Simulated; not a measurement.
# Kick test of a cell of GaPt3

The structure comes from a proposed guess, relaxed at this level; another structure or a mixture of phases may lie lower.

Computed with DFT PBE, scalar-relativistic, plane waves, PAW. Settings: cutoff 420 eV, Γ-centred mesh 6×6×8 on the computed 8-atom cell, Gaussian smearing of 0.10 eV; no spin polarisation.

The cell below (8 atoms, space group Pm-3m (No. 221)) is relaxed within its symmetry.

```yaml
crystal:
  lattice:
    - [5.57699, 0.00000, 0.00000]
    - [0.00000, 5.57699, 0.00000]
    - [0.00000, 0.00000, 3.94012]
  atoms:
    - { symbol: Ga, position: [0.50000, 0.00000, 0.50000] }
    - { symbol: Ga, position: [0.00000, 0.50000, 0.50000] }
    - { symbol: Pt, position: [0.74987, 0.75013, 0.00000] }
    - { symbol: Pt, position: [0.25013, 0.24987, 0.00000] }
    - { symbol: Pt, position: [0.24987, 0.74987, 0.00000] }
    - { symbol: Pt, position: [0.75013, 0.25013, 0.00000] }
    - { symbol: Pt, position: [0.00000, 0.00000, 0.50000] }
    - { symbol: Pt, position: [0.50000, 0.50000, 0.50000] }
```

For the test it was strained at random (σ = 1.5 % a component), the atoms were moved at random (σ = 0.05 Å), and all was relaxed again on a coarse 6×4×4 mesh (in the run’s order of axes) with 0.20 eV smearing, with no symmetry imposed.

Spin–orbit coupling, which can matter for Pt, is left out.

**Question.** Is the structure stable against such a distortion?

**Answer.** It returns, within 1 meV/atom of the unmoved cell on that mesh and with the same symmetry when read at 0.1 Å. So it is stable against the distortions that fit this cell and that this random move excites. Modes that don't fit the cell aren't tested.

Wall-clock times with 8 atoms in the input, where recorded: PBE single point, 10 s; PBE cell relaxation (2 runs), 3.6 to 5 min each. They ran on one thread of Arm Neoverse V2. Launch command: `dft run input.yaml --threads 1 --pin off --max-ram 2560MiB --backend cpu --events-out ev --progress --plain --runs-dir out`. The times give a sense of scale, and aren't a controlled comparison. The hosts were shared, and the program was a development build.
